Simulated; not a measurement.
Single point with r2SCAN, no spin polarisation. Cutoff 500 eV, PAW datasets, 4×4×4 (shifted by 0.5, 0, 0 steps) k mesh, fermi-dirac filling (width 0.0273 eV).

Computed maps in the lattice plane spanned by b (left to right, 5.01 Å, 15 points from zero) and c (bottom to top, 4.92 Å, 15 points from zero), 91° apart, at height 0.016 along a. The fields are smooth PAW ones with compensation charges, not the true ones near nuclei.

Valence density. Digits on a logarithmic scale: 0 up to 0.03 e/Å³, each further digit a factor of 1.6, 9 from 1.3 e/Å³ up:
```
578853111124788
888752111123688
887532222223467
655333344332345
333334566543223
112346799754321
112357999975321
112358999985321
112358999985321
222347999964322
544345677653334
776544455433456
888643333333578
778753222224688
058863211124787
```

ELF. Ten even steps from '0' (0.00) to '9' (0.89):
```
018971000005995
789951011003899
999720133201599
875202343320147
211023332232001
001233333323200
012433200233320
012433000032321
001333100132310
110123211332100
553112333221014
998411223320269
999831133211699
249961012103997
007981001005993
```

The cell is CsIn3. Which atoms lie within 0.2 Å of this plane, and where (fractions of b and c)?

Cs at (0.02, 0.99), In at (0.50, 0.45). The whole cell:
```
Cs In
1.0
     5.07942   -0.14157   -0.08554
    -0.14157    5.00533   -0.03121
    -0.08554   -0.03121    4.91615
Cs In
1 3
Direct
  0.01563 0.01750 0.98625
  0.01665 0.49716 0.44827
  0.48764 0.93605 0.46832
  0.49624 0.52792 0.05385
```

Origin: a known structure type with other elements, at an estimated volume, so it need not be a known compound. Caveats: the k mesh is coarse if the cell is a metal.

Timing: the run behind this (4 atoms in its input) needed 56 s on one thread (processor not recorded). The program was a development build.
